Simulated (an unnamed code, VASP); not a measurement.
## InF: VASP beside the unnamed code

Wanted: the spread between two codes on one cell, functional and k mesh. The cell is generated by rule, not measured, and may not be a known phase. The cell is taken from a series of runs on this material, whose earlier steps may have relaxed, scaled, displaced or heated it; both programs get it as it stands.

Method: plane waves, with VASP 6.6.1 beside it; LDA, in the unnamed code.

The structure was built from a prototype and need not be the compound's stable phase.

### 1. Set-up

Symmetry: P6_3/m, No. 176, hexagonal system. Conventional cell: a = 5.504 Å, b = 5.504 Å, c = 7.535 Å, α = 90.00°, β = 90.00°, γ = 120.00°. In has 6 F at 2.63 Å nearest. Nearest to In lie 3 F at 2.55 Å. Nearest to F lie 2 In at 2.55 Å. Farther neighbours and most contacts between anions are not listed.

### 2. The unnamed code: single point, LDA, pair 1

The unnamed code runs on its default PAW (the set named soft_2) files.

With cell and atoms fixed, the geometry can't cause a difference; cores, projectors, grids and the points listed under the comparison can.

input.yaml

```yaml
crystal:
  lattice:
    - [-4.7665226873, -2.7519531566, 0.0]
    - [-4.7665226873, 2.7519531566, 0.0]
    - [0.0, 0.0, -7.5354644677]
  atoms:
    - { symbol: In, position: [0.3333333333, 0.3333333333, -8.3e-09] }
    - { symbol: In, position: [1.0, -3.09e-08, 0.0051194812] }
    - { symbol: In, position: [0.6666666667, 0.6666666975, -0.0051196586] }
    - { symbol: In, position: [0.3333333333, 0.3333333333, 0.5000000083] }
    - { symbol: In, position: [1.0, -3.09e-08, 0.4948805188] }
    - { symbol: In, position: [0.6666666667, 0.6666666975, 0.5051196586] }
    - { symbol: F, position: [0.3501170571, 0.9916081586, 0.75] }
    - { symbol: F, position: [-0.008391537, 0.6582746625, 0.75] }
    - { symbol: F, position: [0.6582750888, 0.3501168745, 0.75] }
    - { symbol: F, position: [0.3165496096, 0.675058549, 0.25] }
    - { symbol: F, position: [0.008391537, 0.3165497922, 0.25] }
    - { symbol: F, position: [0.6750582445, 0.0083919633, 0.25] }
kpoints:
  mp_grid: { grid: [9, 9, 6] }
hamiltonian:
  xc: lda
scf:
  occupations: { method: methfessel_paxton, width: 0.2 }
output:
  forces: true
  stress: true
  eigenvalues: true
```

Command:

```console
dft run input.yaml --threads 4 --pin off --max-ram 7168MiB --backend cpu --events-out ev --progress --plain --runs-dir out
```

Numbers of over 12 decimals in the logs are rounded to 6 here.

What it wrote:

```text
Warning: the atoms were moved onto the symmetric positions of the space group found under crystal.symmetry.tolerance 1.0e-5 (fractional; no operation is sought that the atoms, as they stand in a round, miss by more than twice it, and no atom is moved by as much as it), and the run uses the moved positions. Before a round's move an operation carried an atom to 2.57e-6 Å from where it should land, the largest such dist [...]
Engine: dft, aarch64-unknown-linux-gnu
Pseudopotentials: kind: paw
Pseudopotential: In, paw, valence charge 13, recommended cutoff 420 eV (normal), In.paw
Pseudopotential: F, paw, valence charge 7, recommended cutoff 420 eV (normal), F.paw
Functional definition: SPW92
  exchange = slater_x
  correlation = pw_c
Crystal: 12 atoms, lattice volume = 197.689 Å³
Basis set: ecut = 420 eV, 3931 PW (Γ)
Bands: 72, of which v1, the nominal top of the filled ones, is band 60 counted from 1 (59 counted from 0)
Symmetry: 12 space group operations
Space group: P63/m (ITA 176), of the structure as read, at distance tolerance 5.8e-5 Å
k-points: 60 of 486
Non-local potential: In, projectors of the file, l = 0: 2, l = 1: 2, l = 2: 2, l = 3: 2
Non-local potential: F, projectors of the file, l = 0: 2, l = 1: 2, l = 2: 1
PAW form: soft (Blöchl's): semilocal exchange-correlation on the pseudo side does not see the compensation charge
PAW frozen core: In, regenerated for the run's functional, and the local potential with it (the file was generated under x = pbe(κ = 0.804, μ = 0.219515), c = pbe(β = 0.066725))
PAW frozen core: F, regenerated for the run's functional, and the local potential with it (the file was generated under x = pbe(κ = 0.804, μ = 0.219515), c = pbe(β = 0.066725))
PAW one-centre angular grid: In, 590 points (default); XC on 64 Gauss nodes
PAW one-centre angular grid: F, 110 points (default); XC on 64 Gauss nodes
Initial density: superposition of atomic densities (neutral atoms: chi_scale 0, normalization atom), corrected by the library's trained network
Initial wavefunctions: pseudopotential atomic-orbital guess
Functional: x = slater, c = lda
SCF iter   1: F=—  HF=-37506.521103 eV  |F-HF|=—  |Δ(HF+E_count)|=         —  Δρ=2.21e-2  dr2=7.35e-1  ethr=1.77e-3  ⟨swp⟩=5.8  Hψ=15173  notcnv=0
preconditioner: auto → Kerker (q_TF=auto, 2.510 Å⁻¹)  [metal: Δε(μ)=0.051 eV  Ē_g=14.900 eV  σ=0.200 eV  W_gap=0.21  n_scr=54 (ndim 8)  ℏωp=28.9 eV  f_vac=0.015  D(μ)=0.64/eV (n_scr^D=0)]
SCF iter   2: F=—  HF=-37506.342820 eV  |F-HF|=—  |Δ(HF+E_count)|=   1.78e-1  S|Δr|=    0.00e0  Δρ=6.22e-3  dr2=2.84e-2  ethr=6.13e-4  ⟨swp⟩=2.3  Hψ=8927  notcnv=0  defer=273
SCF iter   3: F=—  HF=-37506.335423 eV  |F-HF|=—  |Δ(HF+E_count)|=   7.40e-3  S|Δr|=    0.00e0  Δρ=2.46e-3  dr2=8.51e-3  ethr=2.36e-5  ⟨swp⟩=2.4  Hψ=7654  notcnv=0  defer=273
SCF iter   4: F=—  HF=-37506.333031 eV  |F-HF|=—  |Δ(HF+E_count)|=   2.39e-3  S|Δr|=    0.00e0  Δρ=1.03e-3  dr2=1.63e-3  ethr=7.10e-6  ⟨swp⟩=1.0  Hψ=4010  notcnv=0  defer=273
SCF iter   5: F=—  HF=-37506.332556 eV  |F-HF|=—  |Δ(HF+E_count)|=   4.75e-4  S|Δr|=    0.00e0  Δρ=1.99e-4  dr2=9.01e-5  ethr=1.36e-6  ⟨swp⟩=2.5  Hψ=7237  notcnv=0  defer=273
SCF iter   6: F=—  HF=-37506.332762 eV  |F-HF|=—  |Δ(HF+E_count)|=   2.06e-4  S|Δr|=    0.00e0  Δρ=3.36e-5  dr2=2.85e-6  ethr=7.51e-8  ⟨swp⟩=2.0  Hψ=4440  notcnv=0  defer=273
SCF iter   7: F=—  HF=-37506.332761 eV  |F-HF|=—  |Δ(HF+E_count)|=   2.90e-7  S|Δr|=    0.00e0  Δρ=8.81e-6  dr2=3.13e-7  ethr=2.37e-9  ⟨swp⟩=2.9  Hψ=7253  notcnv=0  defer=273
SCF iter   8: F=-37506.332761 eV  HF=-37506.332761 eV  |F-HF|=1.17e-8  |Δ(HF+E_count)|=   6.44e-8  S|Δr|=    0.00e0  Δρ=2.83e-6  dr2=2.43e-8  ethr=8.33e-11  ⟨swp⟩=9.1  Hψ=16624  notcnv=0
SCF 1 converged in 8 iterations: F = -37506.332761 eV  dr2 = 2.43e-8
  greatest PAW one-centre occupation: 0.985 electrons in one spin orbital (limit 2), on the In atom at site 2 (counted from 0), in its partial waves of l = 2
SCF converged after 8 iterations
Stability not checked: this state was not tested for a lower state beside it, because cold or Methfessel-Paxton smearing, or corrected tetrahedra, fill the levels in a way that the test cannot read (fill_not_monotonic; see scf.lower_state_search)
Free energy (F): -37506.332761 eV
Harris-Foulkes:  -37506.332761 eV  (|F-HF|=1.17e-8)
Internal energy: -37506.336071 eV  (E = F + TS)
E sigma→0 (E₀):  -37506.333589 eV
Entropy (-TS):   0.003310 eV (0.276 meV/atom)
Fermi energy:    8.834667 eV
Step filling:    the computed levels leave a gap of 0.0001 eV = 0.0 smearing widths at the electron count; against every level under it full and every level over it empty, smearing changes F+E_penalty+E_count by +0.424 meV and its σ→0 estimate by -0.403 meV
--- Per-component energies (eV) ---
  E_band       = -276.801226
  E_kinetic    = 2677.564622
  E_local      = -9217.021628  (includes V_loc(G=0)·N_el)
  E_nonlocal   = 2672.370926
  E_hartree    = 3495.861608
  E_xc         = -1754.169472
  E_vxc        = -1217.157176  (∫ρ·V_xc dr)
  E_paw        = -25193.977031  (= ΣΔE_a)
  E_vpaw       = -2184.296961  (= ΣTr[D̂ρ^β])
  E_aug_tail   = 0.012152  (compensation charges beyond the density's cutoff)
  E_ewald      = -10189.363977
  E_core_change = 2.386729  (= ΣΔE_core)
  E_smearing   = 0.003310  (= −TS)
  E_closure    = -0.000000  (closes the sum)
  Σ components = -37506.332761   (vs F -37506.332761, Δ=0.00e0)
--- Forces (eV/Å), atoms counted from 1 ---
  atom   1  In     0.00000000     0.00000000     0.00000000
  atom   2  In     0.00000000    -0.00000000    -0.18468032
  atom   3  In    -0.00000000     0.00000000     0.18468032
  atom   4  In     0.00000000     0.00000000    -0.00000000
  atom   5  In    -0.00000000     0.00000000     0.18468032
  atom   6  In     0.00000000     0.00000000    -0.18468032
  atom   7  F     -0.03731628    -0.04511212     0.00000000
  atom   8  F      0.05772638    -0.00976079     0.00000000
  atom   9  F     -0.02041010     0.05487291     0.00000000
  atom  10  F      0.03731628     0.04511212     0.00000000
  atom  11  F      0.02041010    -0.05487291     0.00000000
  atom  12  F     -0.05772638     0.00976079     0.00000000
  max |Σ_I F_I| component: 2.78e-17 eV/Å
--- Stress (GPa, compression-positive) ---
        0.011950      -0.000000       0.000000
        0.000000       0.011950       0.000000
        0.000000       0.000000       0.208566
  P = ⅓ Tr σ = 0.0775 GPa (0.775 kbar)
--- Band table (eV; the first three rows and the last of 60) ---
  k-point 0: bands = [... 56 lower, 8.1349, 8.1732, 9.3134, 9.3741, 9.7250, 10.4314, 10.4314, 10.4470, ... 8 higher]
  k-point 1: bands = [... 56 lower, 8.2288, 8.2635, 9.2800, 9.3060, 10.1078, 10.2770, 10.2770, 10.2879, ... 8 higher]
  k-point 2: bands = [... 56 lower, 8.4712, 8.4957, 9.1097, 9.1145, 10.0638, 10.0638, 10.0692, 10.0692, ... 8 higher]
  k-point 59: bands = [... 56 lower, 6.6521, 6.6521, 6.7328, 6.7328, 11.9574, 11.9574, 12.0345, 12.0345, ... 8 higher]
```

Wall time 13 s (4 threads of Arm Neoverse V2, shared host); peak memory 0.97 GiB.

The run ends at a pressure of 0.08 GPa, with forces up to 0.18 eV/Å.

### 3. VASP: single point, LDA, pair 1

The same cell, functional (in two slightly different forms), mesh and smearing now go to VASP, with its own data sets.

Lines of VASP's logs that name or quote its potential files are left out.

INCAR

```
SYSTEM = InF
PREC = Accurate
ENCUT = 600
EDIFF = 1E-06
NELM = 120
ISMEAR = 1
SIGMA = 0.2
LREAL = .FALSE.
ALGO = Normal
GGA = PW92
NBANDS = 74
LORBIT = 11
LWAVE = .FALSE.
LCHARG = .FALSE.
ISIF = 2
LASPH = .TRUE.
GGA_COMPAT = .FALSE.
KPAR = 2
```

POSCAR

```
InF
1.0
   -4.7665226873     -2.7519531566      0.0000000000
   -4.7665226873      2.7519531566      0.0000000000
    0.0000000000      0.0000000000     -7.5354644677
In F
6 6
Direct
    0.3333333333      0.3333333333      0.0000000000
    1.0000000000      1.0000000000      0.0051195699
    0.6666666666      0.6666666666      0.9948804301
    0.3333333333      0.3333333333      0.5000000000
    1.0000000000      1.0000000000      0.4948804301
    0.6666666666      0.6666666666      0.5051195699
    0.3501169353      0.9916081990      0.7500000000
    0.9916081990      0.6582748656      0.7500000000
    0.6582748656      0.3501169353      0.7500000000
    0.3165497313      0.6750584676      0.2500000000
    0.0083918010      0.3165497313      0.2500000000
    0.6750584676      0.0083918010      0.2500000000
```

KPOINTS

```
Automatic mesh
0
Gamma
9 9 6
0 0 0
```

The projector-augmented-wave data sets are In_d and F (LDA family, release 64).

Command:

```console
mpirun -np 2 vasp_std
```

What it wrote:

```text
[banner, memory and clock lines left out]
running    2 mpi-ranks, on    1 nodes
 distrk:  each k-point on    1 cores,    2 groups
 distr:  one band on    1 cores,    1 groups

 POSCAR found type information on POSCAR InF
 POSCAR found :  2 types and      12 ions
|                                                                             |
|               ----> ADVICE to this user running VASP <----                  |
|                                                                             |
|     You enforced a specific xc type in the INCAR file but a different       |
|     [... a line on the potential file left out ...]
|     I HOPE YOU KNOW WHAT YOU ARE DOING!                                     |
|                                                                             |

 LDA part: xc-table for (Slater(with rela. corr.)+PW92), standard interpolation
 POSCAR, INCAR and KPOINTS ok, starting setup
 FFT: planning ... GRIDC
 FFT: planning ... GRID_SOFT
 FFT: planning ... GRID
 WAVECAR not read
 entering main loop
       N       E                     dE             d eps       ncg     rms          rms(c)
DAV:   1     0.189776178321E+04    0.18978E+04   -0.59010E+04  9082   0.250E+03
DAV:   2     0.391741332812E+03   -0.15060E+04   -0.14408E+04  8984   0.704E+02
DAV:   3    -0.100700760582E+02   -0.40181E+03   -0.38151E+03  9476   0.305E+02
DAV:   4    -0.551470145001E+02   -0.45077E+02   -0.44252E+02 11464   0.104E+02
DAV:   5    -0.563665793981E+02   -0.12196E+01   -0.12148E+01 11554   0.182E+01    0.147E+01
DAV:   6    -0.512530302075E+02    0.51135E+01   -0.20315E+01 12250   0.265E+01    0.117E+01
DAV:   7    -0.511838305655E+02    0.69200E-01   -0.23362E+00  9892   0.604E+00    0.297E+00
DAV:   8    -0.510962783729E+02    0.87552E-01   -0.24361E-01 12820   0.199E+00    0.163E+00
DAV:   9    -0.510507095774E+02    0.45569E-01   -0.51215E-02 11832   0.157E+00    0.473E-01
DAV:  10    -0.510484335718E+02    0.22760E-02   -0.21118E-02 11402   0.769E-01    0.325E-01
DAV:  11    -0.510485962619E+02   -0.16269E-03   -0.15573E-03 10880   0.164E-01    0.157E-01
DAV:  12    -0.510485922110E+02    0.40510E-05   -0.12891E-04 12930   0.586E-02    0.248E-02
DAV:  13    -0.510485927110E+02   -0.50005E-06   -0.98233E-06  8854   0.199E-02
   1 F= -.51048593E+02 E0= -.51049710E+02  d E =0.335325E-02
```

Parts of OUTCAR (step 3):

```text
ion  position               nearest neighbor table
   1  0.333  0.333  0.000-   8 2.63  12 2.63   7 2.63  10 2.63  11 2.63   9 2.63   2 3.18   3 3.18
                             3 3.18   3 3.18   2 3.18   2 3.18   4 3.77   4 3.77
   2  0.000  0.000  0.005-  11 2.55  10 2.55  12 2.55   7 2.71   9 2.71   8 2.71   1 3.18   1 3.18
                             1 3.18   3 3.18   3 3.18   3 3.18   5 3.69   5 3.84
   3  0.667  0.667  0.995-   9 2.55   7 2.55   8 2.55  10 2.71  11 2.71  12 2.71   1 3.18   1 3.18
                             1 3.18   2 3.18   2 3.18   2 3.18   6 3.69   6 3.84
   4  0.333  0.333  0.500-   8 2.63  12 2.63   7 2.63  10 2.63  11 2.63   9 2.63   5 3.18   6 3.18
                             6 3.18   6 3.18   5 3.18   5 3.18   1 3.77   1 3.77
   5  0.000  0.000  0.495-  11 2.55  10 2.55  12 2.55   7 2.71   9 2.71   8 2.71   4 3.18   4 3.18
                             4 3.18   6 3.18   6 3.18   6 3.18   2 3.69   2 3.84
   6  0.667  0.667  0.505-   9 2.55   7 2.55   8 2.55  10 2.71  11 2.71  12 2.71   4 3.18   4 3.18
                             4 3.18   5 3.18   5 3.18   5 3.18   3 3.69   3 3.84
   7  0.350  0.992  0.750-   3 2.55   6 2.55   4 2.63   1 2.63   5 2.71   2 2.71
   8  0.992  0.658  0.750-   3 2.55   6 2.55   4 2.63   1 2.63   5 2.71   2 2.71
   9  0.658  0.350  0.750-   3 2.55   6 2.55   4 2.63   1 2.63   5 2.71   2 2.71
  10  0.317  0.675  0.250-   2 2.55   5 2.55   4 2.63   1 2.63   3 2.71   6 2.71
  11  0.008  0.317  0.250-   2 2.55   5 2.55   4 2.63   1 2.63   3 2.71   6 2.71
  12  0.675  0.008  0.250-   2 2.55   5 2.55   4 2.63   1 2.63   3 2.71   6 2.71

  LATTYP: Found a hexagonal cell.
 ALAT       =     5.5039063132
 C/A-ratio  =     1.3691120522

 Subroutine GETGRP returns: Found 12 space group operations
 (whereof  3 operations were pure point group operations)

The static configuration has the point symmetry C_3 .
 The point group associated with its full space group is C_6h.

 Found     60 irreducible k-points:

   k-points           NKPTS =     60   k-points in BZ     NKDIM =     60   number of bands    NBANDS=     74

   dimension x,y,z NGX =    48 NGY =   48 NGZ =   60
   dimension x,y,z NGXF=    96 NGYF=   96 NGZF=  120

   ENCUT  =  600.0 eV  44.10 Ry    6.64 a.u.  10.99 10.99 15.05*2*pi/ulx,y,z

   NELECT =     120.0000    total number of electrons

 k-points in reciprocal lattice and weights: Automatic mesh
   0.00000000  0.00000000  0.00000000       0.002
   0.11111111 -0.00000000  0.00000000       0.012
   0.22222222 -0.00000000  0.00000000       0.012
   0.33333333 -0.00000000  0.00000000       0.012
   0.44444444 -0.00000000  0.00000000       0.012
   0.22222222  0.11111111  0.00000000       0.012
   0.33333333  0.11111111  0.00000000       0.012
   0.22222222 -0.11111111  0.00000000       0.012
   0.44444444  0.11111111  0.00000000       0.012
[...]
0.33333333 -0.22222222  0.50000000       0.012
  -0.33333333  0.33333333  0.50000000       0.004

 average (electrostatic) potential at core
       1 -94.4073       2 -94.3964       3 -94.3964       4 -94.4073       5 -94.3964
       6 -94.3964       7 -73.2698       8 -73.2698       9 -73.2698      10 -73.2698
      11 -73.2698      12 -73.2698

 E-fermi :   5.9698

 k-point     1 :       0.0000    0.0000    0.0000
  band No.  band energies     occupation
    ...
     54       1.9438      2.00000
     55       1.9438      2.00000
     56       4.3820      2.00000
     57       5.2883      2.00002
     58       5.3265      2.00005
     59       6.4545     -0.00324
     60       6.5214     -0.00068
     61       6.8365     -0.00000
     62       7.5455     -0.00000
     63       7.5455     -0.00000
    ...

 k-point     2 :       0.1111   -0.0000    0.0000
  band No.  band energies     occupation
    ...
     55       1.9343      2.00000
     56       4.3779      2.00000
     57       5.1563      2.00000
     58       5.2190      2.00000
     59       5.8117      1.97504
     60       6.2418     -0.06626
     61       6.7403     -0.00000
     62       6.9477     -0.00000
     63       7.5458     -0.00000
     64       7.5478     -0.00000
    ...

 k-point     3 :       0.2222   -0.0000    0.0000
  band No.  band energies     occupation
    ...
     56       4.3684      2.00000
     57       4.7450      2.00000
     58       4.8432      2.00000
     59       5.0647      2.00000
     60       5.9318      1.31541
     61       6.0689      0.26457
     62       7.1287     -0.00000
     63       7.4091     -0.00000
     64       8.2392     -0.00000
     65       8.3911     -0.00000
    ...

  Total       -0.2578377     -0.2578377      0.3109668     -0.0000001     -0.0000000     -0.0000000
  in kB       -2.0896534     -2.0896534      2.5202399     -0.0000010     -0.0000000     -0.0000000
  external PRESSURE =      -0.5530223 kB  Pullay stress =       0.0000000 kB

  energy-cutoff  :      600.00
  volume of cell :      197.69
      direct lattice vectors                 reciprocal lattice vectors
    -4.766522687 -2.751953157  0.000000000    -0.104898273 -0.181689139  0.000000000
    -4.766522687  2.751953157  0.000000000    -0.104898273  0.181689139  0.000000000
     0.000000000  0.000000000 -7.535464468     0.000000000  0.000000000 -0.132705821

 POSITION                                       TOTAL-FORCE (eV/Angst)
 -----------------------------------------------------------------------------------
     -3.17768      0.00000      0.00000        -0.000000     -0.000000     -0.000000
      0.00000      0.00000     -0.03858        -0.000000     -0.000000     -0.175813
     -6.35536      0.00000     -7.49689        -0.000000     -0.000000      0.175813
     -3.17768      0.00000     -3.76773        -0.000000     -0.000000      0.000000
      0.00000      0.00000     -3.72915        -0.000000     -0.000000      0.175813
     -6.35536      0.00000     -3.80631        -0.000000     -0.000000     -0.175813
     -6.39536      1.76535     -5.65160        -0.036334     -0.042072     -0.000000
     -7.86421     -0.91732     -5.65160         0.054603     -0.010430     -0.000000
     -4.80652     -0.84804     -5.65160        -0.018268      0.052502     -0.000000
     -4.72652      0.98660     -1.88387         0.036334      0.042072      0.000000
     -1.54884      0.84804     -1.88387         0.018268     -0.052502     -0.000000
     -3.25768     -1.83464     -1.88387        -0.054603      0.010430     -0.000000
 -----------------------------------------------------------------------------------
    total drift:                               -0.000004      0.000000      0.000000

  FREE ENERGIE OF THE ION-ELECTRON SYSTEM (eV)
  ---------------------------------------------------
  free  energy   TOTEN  =       -51.0485927110 eV

  energy  without entropy=      -51.0519459584  energy(sigma->0) =      -51.04971046

 total charge
# of ion       s       p       d       tot
------------------------------------------
    1        1.078   0.316   9.874  11.267
    2        1.074   0.320   9.875  11.269
    3        1.074   0.320   9.875  11.269
    4        1.078   0.316   9.874  11.267
    5        1.074   0.320   9.875  11.269
    6        1.074   0.320   9.875  11.269
    7        1.739   4.273   0.000   6.013
    8        1.739   4.273   0.000   6.013
    9        1.739   4.273   0.000   6.013
   10        1.739   4.273   0.000   6.013
   11        1.739   4.273   0.000   6.013
   12        1.739   4.273   0.000   6.013
--------------------------------------------------
tot         16.886  27.553  59.248 103.686

[... 3 further parts left out ...]
```

The run ends at a pressure of -0.06 GPa, with forces up to 0.18 eV/Å.

### 4. Differences

Known differences besides the potentials themselves: the cutoff is 420 eV in the unnamed code and 600 eV in VASP; VASP's log shows a relativistic correction to its local exchange, the unnamed code's none. Total energies have different zeros and are not compared.

The two programs side by side:

```csv
quantity,unnamed code,VASP,difference
pressure (GPa),0.08,-0.06,+0.13
```

Forces on 7 of the 12 atoms, those with the largest forces and the largest differences (eV/Å; atoms numbered as in POSCAR):

```csv
atom,"unnamed code x, y, z","VASP x, y, z"
In2,"0.000, 0.000, -0.185","0.000, 0.000, -0.176"
In3,"0.000, 0.000, 0.185","0.000, 0.000, 0.176"
In5,"0.000, 0.000, 0.185","0.000, 0.000, 0.176"
In6,"0.000, 0.000, -0.185","0.000, 0.000, -0.176"
F8,"0.058, -0.010, 0.000","0.055, -0.010, 0.000"
F9,"-0.020, 0.055, 0.000","-0.018, 0.053, 0.000"
F12,"-0.058, 0.010, 0.000","-0.055, 0.010, 0.000"
```

The forces differ by 3.2 meV/Å r.m.s., which is 5.1 % of the r.m.s. force of 0.063 eV/Å (both taken over all components).

(Continued in part 2 of 2.)

[Lines on the potential files, build, host, timing and source positions are cut from VASP's logs without a mark.]

[Logs are printed without paths, hosts, clocks, repeated set-up lines and the standing remarks that a program may print on its own settings, such as how far it seeks lower states.]

[Hosts, paths, dates, database ids (printed as entryN), source tags and the programs' standing remarks are cut or masked in the printed files.]

[VASP runs that did not converge can be left out without a line of their own.]
